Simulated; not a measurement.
NbRh: reading a single point

```
CELL_PARAMETERS angstrom
2.86730 0.00000 0.00000
0.00000 2.86730 0.00000
0.00000 0.00000 3.74971
ATOMIC_POSITIONS crystal
Rh 0.00000 0.00000 0.00000
Nb 0.50000 0.50000 0.50000
```

The numbers come from plane-wave PAW DFT: PBE, no spin polarisation, 420 eV, 12×12×9 Γ-centred k points, fermi-dirac occupations (width 0.1 eV). Nothing was relaxed.

Question: Which element gives electrons and which takes them?

Answer: Bader charges in e: Nb +0.98, Rh -0.98. In the mean Nb gives up most and Rh takes most.

Question: Describe some of the short contacts.

Answer: Rh–Nb at 2.76 Å: least valence density 0.33 e/Å³ and ELF 0.23 there. Rh–Rh at 2.87 Å: least valence density 0.31 e/Å³ and ELF 0.33 there. Nb–Nb at 2.87 Å: least valence density 0.30 e/Å³ and ELF 0.28 there. These are pseudo-fields; inside the PAW spheres they differ from the all-electron ones.

Question: What does the stress say?

Answer: The pressure is 7.6 GPa (compression positive), so with the atoms held at these fractions the cell would first expand. The principal stresses 5.4, 5.4, 11.9 GPa differ, so its shape would change too.

Question: What is the formation energy?

Answer: -0.41 eV an atom against the elements' usual phases (free molecules for gases, crystals otherwise, with no correction for O₂ or N₂), so it is bound against them; other compounds may still compete. Relaxing would lower it.

Question: What happens at the Fermi level?

Answer: It is a metal, with about 1.7 states/eV a cell as the mean within 0.25 eV of the Fermi level, mostly Nb d (62 %) and Rh d (27 %).

Origin: a known structure type with other elements, at an estimated volume, so it need not be a known compound.

Timing: the run behind this (2 atoms in its input) took 12 s (wall time) on one thread (processor not recorded). The program was a development build.
